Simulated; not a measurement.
## KAsO₃: ³⁹K NMR of the central transition

Cell: a refined structure from the COD (listed for 573 K) whose atoms were relaxed with PBE, the cell held.

Space group P-1 (No. 2); a = 7.5548, b = 7.5548, c = 10.2850 Å, α = 85.91°, β = 68.94°, γ = 74.94°.

```csv
site,Wyckoff,site symmetry,x,y,z
K1,2i,1,0.9132,0.1041,0.8365
K3,2i,1,0.7571,0.2358,0.5014
K5,2i,1,0.2920,0.4721,0.8299
As7,2i,1,0.4711,0.9768,0.8022
As9,2i,1,0.7264,0.7333,0.5252
As11,2i,1,0.8266,0.6384,0.7992
O13,2i,1,0.5933,0.1382,0.7646
O15,2i,1,0.2364,0.0281,0.8987
O17,2i,1,0.4949,0.8662,0.6438
O19,2i,1,0.5860,0.7848,0.8841
O21,2i,1,0.8851,0.8599,0.4585
O23,2i,1,0.6636,0.6146,0.4276
O25,2i,1,0.7995,0.5672,0.6449
O27,2i,1,0.0001,0.7504,0.7591
O29,2i,1,0.8443,0.4570,0.8981
```

One atom of each set is listed.

Method: Kohn–Sham DFT, r2SCAN, plane waves and PAW, scalar-relativistic, 500 eV cutoff, Γ-centred 3×3×2 k-points, Fermi–Dirac smearing 0.02 eV.

³⁹K has I = 3/2 and Q = 60.30 mb (Pyykkö 2018); at 7.05 T its Larmor frequency is ν₀ = 14.0 MHz. Only the quadrupole interaction is simulated: positions count from each site's isotropic chemical shift, and shift anisotropy, dipolar and J coupling are left out.

(1) What does the ³⁹K spectrum (static powder) show for each site?

Results:

(1) 

```tsv
site	first shell	C_Q (MHz)	η	P_Q (MHz)	δ_QIS (ppm)	breadth (kHz)
K1	6 O at 2.65–2.89 Å	2.23	0.30	2.26	-652	58.7
K3	8 O at 2.66–3.14 Å	3.20	0.50	3.33	-1410	138
K5	4 O at 2.65–2.89 Å; also 1 O at 3.23 Å	4.96	0.78	5.45	-3773	392
```

δ_QIS = −(ν_Q²/30ν₀²)[I(I+1) − 3/4](1 + η²/3) × 10⁶ ppm with ν_Q = 3|C_Q|/[2I(2I−1)]; it falls as 1/B₀² in ppm, and the breadth as 1/B₀ in kHz.

With ν_Q/ν₀ up to 0.18, terms beyond second order are no longer negligible.

The largest force is 0.8 eV/Å, so the atoms aren't at the calculated equilibrium and relaxing them would move these values.

Hardware: 1 thread of Intel Xeon Platinum 8375C CPU @ 2.90GHz (Ice Lake) (x86_64; 16 cores open to the job, memory cap 3.0 GiB, no GPU), a shared host with a load of 0.5 a core. Wall time 2 min, CPU time 2 min, peak memory 2.5 GiB.
